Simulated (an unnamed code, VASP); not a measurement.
# One calculation of Ni, two programs

The input INCAR:

```
PREC = Accurate
ENCUT = 520
EDIFF = 1E-6
ISMEAR = -1
SIGMA = 0.1
LREAL = F
LASPH = T
NELM = 100
ALGO = Normal
ISIF = 2
LWAVE = F
LCHARG = F
NBANDS = 17
```

Contents of KPOINTS:

```
regular mesh
0
Gamma
  12 12 12
```

The input POSCAR:

```
Ni
1.0
    0.0000000000      2.3651929938      2.3651929938
    2.3651929938      0.0000000000      2.3651929938
    2.3651929938      2.3651929938      0.0000000000
Ni
2
Direct
    0.1250000000      0.1250000000      0.1250000000
    0.8750000000      0.8750000000      0.8750000000
```

Input for the unnamed code:

```yaml
crystal:
  lattice:
    - [0.0, 2.3651929938, 2.3651929938]
    - [2.3651929938, 0.0, 2.3651929938]
    - [2.3651929938, 2.3651929938, 0.0]
  atoms:
    - { symbol: Ni, position: [0.125, 0.125, 0.125] }
    - { symbol: Ni, position: [0.875, 0.875, 0.875] }
hamiltonian:
  xc: lda
  pseudopotentials:
    kind: paw
    paw:
      Ni: "pseudopotentials/Ni.paw"
basis:
  ecutwfc: 420
  fft_grid_basis: typed
kpoints:
  mp_grid: { grid: [12, 12, 12], shift: [0, 0, 0] }
magnetization:
  spin_polarized: false
scf:
  occupations: { method: fermi_dirac, width: 0.1 }
  lower_state_search: "off"
output:
  stress: true
```

Alike in both runs: task single point; functional LDA; k mesh 12 × 12 × 12; occupations fermi-dirac, width 0.1 eV; no spin polarisation.

|  | VASP | unnamed code |
| --- | --- | --- |
| version | VASP 6.6.1 | unnamed code |
| potentials or method | VASP PAW LDA potentials, release 64 (Ni) | plane waves (420 eV) with PAW, scalar-relativistic |
| plane-wave cutoff (eV) | 520 | 420 |
| valence electrons in the cell | 20 | 36 |

|  | VASP | unnamed code | unnamed code less VASP |
| --- | --- | --- | --- |
| pressure (GPa) | 19.8 | 20.9 | +1.09 |

The two sets of potentials don't hold the same shells in valence. The unnamed code warned: «pseudo_functional_mismatch».

Caveats: so large a pressure means that the cell lies far from this level's equilibrium, or that cutoff or potentials fall short (VASP); the run has no spin polarisation. Spin polarisation is off, so any magnetic state and its effect on volume and gap are missing.

Run times:

|  | unnamed code | VASP |
| --- | --- | --- |
| wall time | 0.73 s | not given |
| run on | 2 threads | 1 core |
| processor | Intel Xeon 6975P-C (Granite Rapids) | Intel Xeon 6975P-C (Granite Rapids) |
| launch command | `dft run input.yaml --threads 2 --pin off --max-ram 5120MiB --backend cpu --events-out ev --progress --plain --runs-dir out` | `mpirun -np 1 vasp_std > vasp.out` |

Each run was timed once on a shared host, so it is rough. A run may also have computed things that aren't shown. The unnamed code was a development build. These times show the scale of the cost.
